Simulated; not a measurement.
A strain series on LaN (zincblende): epitaxial in the xy plane

LaN built on the zincblende prototype, relaxed with r2SCAN in a plane-wave code, then strained (epitaxial in the xy plane; changes of length per length, axes as in the cell below) with the atoms relaxed again within the symmetry that is left. It is cubic, F-43m (No. 216); conventional cell a = 5.605 Å, 22.01 Å³ an atom. La has 4 N at 2.43 Å; N has 4 La at 2.43 Å. Note: simulated data, non-magnetic, for a generated structure that need not be the stable one.

```
La N
1.0
     0.00000    2.80238    2.80238
     2.80238    0.00000    2.80238
     2.80238    2.80238    0.00000
La N
1 1
Direct
  0.00000 0.00000 0.00000
  0.25000 0.25000 0.25000
```

Gaps are the least over each mesh (PBE 8×8×8, r2SCAN 8×8×8, HSE06 6×6×6 when unstrained) and the special points, which keep their unstrained names; stress is the change from the unstrained cell, compression positive.

```
strain (%)  free normal strain (%)  gap, PBE (eV)  gap, r2SCAN (eV)  gap, HSE06 (eV)    edges, HSE06  in-plane stress, r2SCAN (GPa)  energy rise, r2SCAN (meV/atom)
     -4.87                   +6.88          1.139             1.489            2.147  Γ–X (0.92) → Γ                          +3.65                            21.7
     -2.04                   +3.15          1.138             1.479            2.138           X → Γ                          +1.21                             3.2
     -1.64                   +2.56          1.142             1.481            2.140           X → Γ                          +0.93                             2.0
     -0.65                   +1.05          1.157             1.495            2.155           X → Γ                          +0.33                             0.3
      -0.5                   +0.81          1.160             1.498            2.158           X → Γ                          +0.25                             0.2
       0.0                    0.00          1.172             1.510            2.170           X → Γ                           0.00                             0.0
```

Spin-orbit coupling is left out.

Where an edge lies off the special points, it is a point of the mesh or the k point where a search put PBE's edge or least direct gap, reused for the other functionals, whose own edges may lie a little apart.

The meshes of the hybrids are coarse, so their gaps aren't converged to the digits shown.

Run times: 21 timed runs behind this (inputs of 2 atoms) took 1.3 to 77 s of wall time each (median 4.7 s), on 2 to 4 threads of Arm Neoverse N1 or Arm Neoverse V1 (where recorded). Among them: PBE single point (5 runs), 1.3 to 2.3 s each on 4 threads; PBE band structure, 1.9 s on 2 threads; r2SCAN single point (6 runs), 2.8 to 5.2 s each on 2 to 4 threads; PBE relaxation, 5.8 s on 2 threads; r2SCAN relaxation, 8.4 s on 2 threads; HSE06 single point (6 runs), 38 to 77 s each on 2 to 4 threads. Launch command of the longest: `dft run input.yaml --threads 2 --pin off --max-ram 2211MiB --backend cpu --events-out ev --progress --plain --runs-dir out`. This isn't a like-for-like benchmark. Some hosts were shared, so the times are rough. The program was a development build.
